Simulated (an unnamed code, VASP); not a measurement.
GaP in VASP and in the unnamed code

```xyz
4
Lattice="3.8300 0.0000 0.0000 -1.9150 3.3169 0.0000 0.0000 0.0000 6.3200" Properties=species:S:1:pos:R:3 pbc="T T T"
Ga    0.0000    2.2113    0.0000
Ga    1.9150    1.1056    3.1600
P     0.0000    2.2113    2.3826
P     1.9150    1.1056    5.5426
```

The cell was built by a generator and needn't be a form met in nature.

Alike in both runs: task single point; functional PBEsol; k mesh 6 × 6 × 4; occupations gaussian, width 0.1 eV; no spin polarisation.

```csv
,VASP,unnamed code
version,VASP 6.6.1,unnamed code
potentials or method,"VASP PAW PBE potentials, release 64 (Ga_d, P)","scalar-relativistic, plane waves, PAW"
plane-wave cutoff (eV),520,420
valence electrons in the cell,36,36
```

The unnamed code gave:

```
gap on the k mesh at the Fermi level (eV)       : 1.29
least direct gap on the mesh (eV)               : 1.29
pressure (GPa)                                  : 0.2
largest component of the traceless stress (GPa) : 0.90
rms of the force components (eV/Å)              : 0.115
```

Question: Estimate VASP's values.

Answer: gap on the k mesh at the Fermi level (eV): 1.29; least direct gap on the mesh (eV): 1.29; pressure (GPa): 0.1; largest component of the traceless stress (GPa): 0.88; rms of the force components (eV/Å): 0.113.

Atom by atom the forces differ by 0.002 eV/Å (rms over components). The unnamed code warned: «pseudo_functional_mismatch».

Caveats: the PAW data sets were made with another functional, which shifts forces and pressure a little (VASP). A k mesh can miss the band edges.

Time and hardware:

- unnamed code: 2.1 s of wall time on 3 threads of an Intel Xeon at 2.3 GHz, started by `dft run input.yaml --threads 3 --pin off --max-ram 7168MiB --backend cpu --events-out ev --progress --plain --runs-dir out`.

Each run was timed once on a host shared with other jobs, which can slow it. A run may also have computed things that aren't shown. The unnamed code was a development build. These times show the scale of the cost.
